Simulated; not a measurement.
Computed with DFT PBE, scalar-relativistic, plane waves, PAW. All cells share a 420 eV cutoff and Γ-centred k meshes spaced at most about 0.3 Å⁻¹ (about 0.25 or finer for metals, 2π included). No spin polarisation.

Energies over the elements count from the elements' standard structures at the same level (O₂ as a molecule), with no fitted energy shifts.

All energies are static (0 K, no zero-point motion). Only the structures computed here compete, so a lower one can exist. Kohn–Sham gaps at this level usually fall short of measured ones. The reference form of S is held partly by dispersion forces, which this level lacks.

A search for Be2ZnSO3 gave 4 distinct relaxed structures. Coordination counts O atoms around Be, S and Zn (those within 1.25 times the shortest such distance or 1.15 times the sum of covalent radii; a plus sign parts nearer from farther groups). Cells relaxed within their symmetry can be saddle points.

Q: What is the best candidate for Be2ZnSO3?

A: The one with space group Cm (No. 8), reached from: a cell proposed by chemical analogy. It has a = 5.288 Å, b = 6.700 Å, c = 5.703 Å, β = 104.4°, 14.0 Å³/atom, a gap of 2.52 eV on the mesh. Be has 2 O at 1.55 Å and 1 O at 1.66 Å; around Zn lie 2 O at 1.93 Å and 1 S at 2.26 Å; around S lie 1 O at 1.71 Å and 1 Zn at 2.26 Å; O on a site of symmetry 1 has 2 Be at 1.55 Å and 1 Zn at 1.93 Å; 1 more site not described. Its energy over the elements is −1.641 eV/atom. It lies below the elements, which doesn't yet make it stable against other compounds or structures. An observed structure of this formula, if there is one, may be missing.

```cif
data_structure
_symmetry_space_group_name_H-M 'Cm'
_symmetry_Int_Tables_number 8
_cell_length_a 5.2878
_cell_length_b 6.6998
_cell_length_c 5.7028
_cell_angle_alpha 90.000
_cell_angle_beta 104.353
_cell_angle_gamma 90.000
_cell_volume 195.73
loop_
_atom_site_label
_atom_site_type_symbol
_atom_site_symmetry_multiplicity
_atom_site_Wyckoff_symbol
_atom_site_fract_x
_atom_site_fract_y
_atom_site_fract_z
_atom_site_occupancy
Be1 Be 4 b 0.21421 0.79710 0.54766 1
Zn1 Zn 2 a 0.66096 0.00000 0.88046 1
S1 S 2 a 0.78080 0.00000 0.28963 1
O1 O 4 b 0.50764 0.78066 0.67520 1
O2 O 2 a 0.11455 0.00000 0.38420 1
```

Q: How much higher is the P1 structure with 12.5 Å³/atom and coordination Be 2+1, Zn 2+1, S 1 (reached from: In2CuSe3Br type (P1))?

A: 34 meV/atom. Its gap on the mesh is 2.20 eV.

Q: How much higher is the P3m1 structure with 10.2 Å³/atom and coordination Be 4, Zn 1, S 1 (reached from: a cell proposed by chemical analogy)?

A: 44 meV/atom. It has no gap on its mesh.
